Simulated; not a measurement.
Two states of VHF$_{2}$

```
F V H
1.0
     3.32221    0.00000    0.00000
     1.66110   -6.74150    0.00000
     0.00000    0.00000   -4.17433
F V H
4 2 2
Direct
  0.07400 0.85200 0.71800
  0.92600 0.14800 0.21800
  0.29400 0.41200 0.73600
  0.70600 0.58800 0.23600
  0.67800 0.64400 0.75000
  0.32200 0.35600 0.25000
  0.52300 0.95400 0.54200
  0.47700 0.04600 0.04200
```

Level: r2SCAN; 500 eV; 6×6×4 Γ-centred mesh; methfessel-paxton occupations (width 0.2464 eV); the program, fixed geometry.

State A: V5 down, V6 up, H7 up, H8 down (collinear spin). State B: V5 up, V6 up, H7 down, H8 up (collinear spin).

Task: Compare the two self-consistent states.

Result: State A is lower by 22.0 meV an atom at zero smearing.

```
state  free energy (meV/atom)  largest moment in a small sphere (μB)  net moment (μB/cell)  gap on mesh (eV)  pressure (GPa)  largest force (eV/Å)
    A                     0.0                                   2.21                  0.00              1.94            -5.8                  3.04
    B                    22.0                                   2.27                  6.00              1.34            -5.0                  3.05
```

Origin: a known structure type with other elements, at an estimated volume, so it need not be a known compound. Caveats: atoms or cell far from equilibrium; wide smearing.

Cost: of two timed runs behind this (inputs of 8 atoms), the shorter took 3.1 min of wall time and the longer 3.5 min, on one thread (processor not recorded). The program was a development build.
